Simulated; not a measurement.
# NaB, a known structure type with other elements, at an estimated volume

```
Na B
1.0
     4.46251    0.19607    0.00864
     0.19522    4.45561   -0.03245
     2.11862    0.05731    4.93123
Na B
4 4
Direct
  0.21013 0.84742 0.10519
  0.30749 0.36107 0.40161
  0.81681 0.14220 0.90584
  0.72039 0.66843 0.58974
  0.19862 0.84194 0.60894
  0.29407 0.35597 0.89856
  0.78563 0.12904 0.40920
  0.71657 0.64563 0.11564
```

Single point with PBE, no spin polarisation. Cutoff 420 eV, PAW datasets, 5×4×4 (shifted by 0.5, 0.5, 0.5 steps) k mesh, fermi-dirac filling (width 0.0892 eV).

Problem. Where is the largest force?

Solution. The largest is on Na3: 1.52 eV/Å, components (-1.07, 0.87, 0.64). It makes 161° with the line to a nearest neighbour, B5 at 2.19 Å, pointing away from it.

Problem. What do density and ELF say about some of the short contacts?

Solution. Na–B at 2.19 Å: least valence density 0.23 e/Å³ and ELF 0.10 there. B–B at 2.60 Å: least valence density 0.23 e/Å³ and ELF 0.58 there. Na–Na at 2.64 Å: least valence density 0.07 e/Å³ and ELF 0.04 there. These are pseudo-fields; inside the PAW spheres they differ from the all-electron ones.

Problem. What happens at the Fermi level?

Solution. It is a metal, with about 3.2 states/eV a cell as the mean within 0.25 eV of the Fermi level, mostly B p (82 %) and B s (14 %).

Problem. Which element gives electrons and which takes them?

Solution. Bader charges in e: Na +0.72, B -0.72. In the mean Na gives up most and B takes most.

Problem. What is the formation energy?

Solution. 1.87 eV an atom against the elements' usual phases (free molecules for gases, crystals otherwise, with no correction for O₂ or N₂), so at this geometry it isn't bound against them. Relaxing would lower it.

Origin: a known structure type with other elements, at an estimated volume, so it need not be a known compound. Caveats: the k mesh is coarse if the cell is a metal; atoms or cell far from equilibrium.

Cost: the run behind this (8 atoms in its input) took 1.8 min (wall time) on one thread (processor not recorded). The program was a development build.
